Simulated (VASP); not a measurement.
Wanted: the native input for a VASP 6.6.1 run.

```yaml
Task: single point
Functional: PBEsol
Potentials_or_basis: VASP PAW PBE potentials, release 64 (Ga_d, Sb)
Cutoff: 520 eV
k_mesh: 6 × 6 × 1
Occupations: gaussian, width 0.02 eV
Spin: no spin polarisation
Dipole_correction: yes
Further_INCAR_settings: ALGO = Normal; EDIFF = 1e-06; NBANDS = 16
```

The structure of GaSb lies in POSCAR:

```
GaSb
1.0
    4.3111099222      0.0000000000      0.0000000000
   -2.1555549611      3.7335307112      0.0000000000
    0.0000000000      0.0000000000     24.8794960000
Ga Sb
1 1
Direct
    0.3333333333      0.6666666667      0.3590732736
    0.6666666667      0.3333333333      0.3861085420
```

The cell was built by a generator and needn't be a form met in nature.

These files were run (other wordings do the same):

INCAR

```
SYSTEM = GaSb
ALGO     = Normal         ! electronic algorithm
DIPOL    = 0.5 0.5 0.373
EDIFF    = 1E-6           ! SCF threshold, eV
ENCUT    = 520            ! plane-wave cutoff, eV
GGA      = PS             ! functional
IDIPOL   = 3            
ISIF     = 2              ! what is computed and relaxed
ISMEAR   = 0              ! smearing method
LASPH    = .TRUE.         ! aspherical terms in the spheres
LCHARG   = .FALSE.        ! write CHGCAR
LDIPOL   = .TRUE.       
LREAL    = .FALSE.        ! projectors in reciprocal space
LWAVE    = .FALSE.        ! write WAVECAR
NBANDS   = 16             ! bands
NELM     = 100            ! most SCF steps
PREC     = Accurate       ! precision mode
SIGMA    = 0.02           ! smearing width, eV
```

KPOINTS

```
k-points
0
G
  6 6 1
  0 0 0
```

Potentials or basis: VASP PAW PBE potentials, release 64 (Ga_d, Sb).

Launch:

```console
$ cat potpaw_PBE.64/Ga_d/POTCAR potpaw_PBE.64/Sb/POTCAR > POTCAR
$ mpirun -np 1 vasp_std > vasp.out
```

It gave:

```
Largest force          : 0.020 eV/Å
Band gap on the k mesh : 0.98 eV, direct
```

Caveat: the PAW data sets were made with another functional, which shifts forces and pressure a little; spin-orbit coupling is left out, which moves the levels of the heavy elements.

Run time: 63 s on 1 thread of Intel(R) Xeon(R) Platinum 8488C (Sapphire Rapids) (shared host), peak memory 0.46 GiB.
